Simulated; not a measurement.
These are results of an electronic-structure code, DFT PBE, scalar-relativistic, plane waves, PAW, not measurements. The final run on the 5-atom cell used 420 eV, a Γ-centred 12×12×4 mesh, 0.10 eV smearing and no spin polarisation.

Formation energies are uncorrected and count from the elements' standard states at the same level.

Question: Propose a candidate for a trigonal metal that holds Zr and 1 more element, with a formation energy near −2.25 eV/atom and a density near 5.2 g/cm³, in a cell of 5 atoms.

Answer: Zr2F3, space group P-3m1 (No. 164). Around Zr lie 3 F at 2.27 Å, 3 F at 2.58 Å and 6 Zr at 3.00 Å; F on a site of symmetry -3m has 6 Zr at 2.58 Å and 6 F at 3.00 Å; F on a site of symmetry 3m is surrounded by 3 Zr at 2.27 Å.

```cif
data_structure
_symmetry_space_group_name_H-M 'P-3m1'
_symmetry_Int_Tables_number 164
_cell_length_a 3.0045
_cell_length_b 3.0045
_cell_length_c 9.8505
_cell_angle_alpha 90.000
_cell_angle_beta 90.000
_cell_angle_gamma 120.000
_cell_volume 77.01
loop_
_atom_site_label
_atom_site_type_symbol
_atom_site_symmetry_multiplicity
_atom_site_Wyckoff_symbol
_atom_site_fract_x
_atom_site_fract_y
_atom_site_fract_z
_atom_site_occupancy
Zr1 Zr 2 d 0.66667 0.33333 0.80632 1
F1 F 1 a 0.00000 0.00000 0.00000 1
F2 F 2 d 0.66667 0.33333 0.34248 1
```

- Volume per atom: 15.4 Å³
- Density: 5.2 g/cm³
- Formation energy: −2.25 eV/atom
- Gap on the 12×12×4 mesh of the 5-atom cell: 0 eV (a metal)

The structure comes from a generated guess, relaxed at this level; another structure or a mixture of phases may lie lower. Other answers may fit too; this one was computed.

No dispersion correction is applied, so the spacing and binding between layers, chains or molecules are poorly described. An odd number of electrons in the primitive cell allows no gap without spin; a larger cell or a magnetic state could open one. A structure relaxed within its symmetry needn't be a true minimum.

Wall-clock times with 5 atoms in the input, where recorded: PBE single point (2 runs), 5.4 to 17 s each; PBE cell relaxation (2 runs), 3.4 to 4.7 min each. They ran on one thread of Intel Xeon at 2.5 GHz (Skylake/Cascade Lake). Launch command: `dft run input.yaml --threads 1 --pin off --max-ram 2560MiB --backend cpu --events-out ev --progress --plain --runs-dir out`. This isn't a like-for-like benchmark. The hosts were shared, so the times are rough. The program was a development build.
